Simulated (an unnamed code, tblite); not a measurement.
# BeF$_{2}$ with GFN1-xTB from a Python script

These are simulated results from tblite 0.8.0, not measurements. The cell was built from a prototype and was relaxed with r2SCAN in plane waves (unnamed code). Not every such cell is a known phase. All runs are without spin polarisation.

It is tetragonal, P4_2/mnm (No. 136); a = 4.218 Å, c = 2.535 Å in the conventional setting, 7.52 Å³ an atom. Be is surrounded by 6 F at 1.70–1.85 Å; F is surrounded by 3 Be at 1.70–1.85 Å.

tblite solves periodic systems at the zone centre alone, so the script builds a cluster of 2×2×4 conventional cells (96 atoms), which folds in a coarse mesh of k points.

Input script:

```python
import json
from ase import Atoms
from ase.build import make_supercell
from ase.units import Bohr, GPa, Hartree
from tblite.interface import Calculator

atoms = Atoms(['Be', 'Be', 'F', 'F', 'F', 'F'],
              cell=[[4.21827306, 0.0, 0.0], [0.0, 4.21827306, 0.0], [0.0, 0.0, 2.53471218]],
              scaled_positions=[[0.0, 0.0, 0.0], [0.5, 0.5, 0.5], [0.31005704, 0.31005704, 0.0], [0.18994296, 0.81005704, 0.5], [0.81005704, 0.18994296, 0.5], [0.68994296, 0.68994296, 0.0]],
              pbc=True)
cluster = make_supercell(atoms, [[2, 0, 0], [0, 2, 0], [0, 0, 4]])
calc = Calculator('GFN1-xTB', cluster.numbers, cluster.positions / Bohr, lattice=cluster.cell[:] / Bohr, periodic=cluster.pbc)
calc.set('temperature', 0.02 / Hartree)
calc.set('max-iter', 150)
res = calc.singlepoint()
levels = res.get('orbital-energies') * Hartree
nv = round(res.get('orbital-occupations').sum() / 2)
cells = len(cluster) // len(atoms)
out = {'energy_per_cell': res.get('energy') * Hartree / cells, 'homo': levels[nv - 1], 'lumo': levels[nv],
       'stress': (-res.get('virial') * Hartree / cluster.get_volume() / GPa).tolist(), 'charges': res.get('charges')[:len(atoms)].tolist(), 'electrons': 2 * nv / cells}
json.dump(out, open('results.json', 'w'))
for key, value in out.items():
    print(key, value)
```

Command: `python run.py`.

What it printed:

```
------------------------------------------------------------
  cycle        total energy    energy error   density error
------------------------------------------------------------
      1     -345.7969581115  -3.4577322E+02   9.5488209E-01
      2     -355.2067237984  -9.4097657E+00   5.3196932E-01
      3     -355.2080702577  -1.3464593E-03   2.5000375E-01
      4     -355.2082996706  -2.2941293E-04   4.7540019E-03
      5     -355.2088807241  -5.8105351E-04   1.3481920E-03
      6     -355.2087257356   1.5498853E-04   2.6216562E-03
      7     -355.2089448875  -2.1915187E-04   2.4924415E-04
      8     -355.2089469023  -2.0148772E-06   5.5628848E-06
      9     -355.2089469033  -1.0008989E-09   1.2542553E-09
------------------------------------------------------------

energy_per_cell -604.1079858434713
homo -19.222279444160236
lumo -15.506702055224588
stress [[8.47399471305962, 4.84483621950455e-05, 1.4387401293849424e-05], [4.844836219450118e-05, 8.473994713059765, 1.438740129074982e-05], [1.438740129347582e-05, 1.4387401290959554e-05, 12.169199780237719]]
charges [0.5660446689844083, 0.5660220519679751, -0.2830164566042843, -0.283016247361348, -0.28301624736134157, -0.28301423234645307]
electrons 32.0
```

The cycle table is in hartree for the whole cluster, and the lines after it are in eV (the energy for one cell). The printed stress is in GPa and positive in compression, and the pressure is its mean diagonal.

GFN1-xTB gives a gap of 3.72 eV. On the same cell, plane-wave PBE (unnamed code, 6×6×10 k points and the special points) gives a gap of 9.17 eV and r2SCAN a gap of 10.24 eV; on shared hosts these took about 3.5 and 8.1 core-seconds on the 6-atom cell. Semilocal gaps usually lie below measured ones. xTB was fitted to molecules, so gaps, charges and pressures of solids can be far off, and the gap also depends on the size of the cluster.

The same script was run on cells scaled at fixed shape and fractional coordinates:

```tsv
volume (Å³/atom)	energy (meV/atom)	pressure (GPa, positive in compression)	gap (eV)
6.61	118.4	35.11	4.19
7.07	41.5	20.35	3.94
7.52	0.0	9.71	3.72
7.97	-15.9	1.96	3.51
8.42	-13.0	-3.71	3.31
```

A Birch-Murnaghan fit puts the minimum at 8.11 Å³/atom, 7.9 % above the given cell, with a bulk modulus of 107 GPa at fixed shape.

xTB was fitted mostly to molecules, and a small cluster samples few k points, so gaps, pressures and kinks along a curve can be far from a solid's.
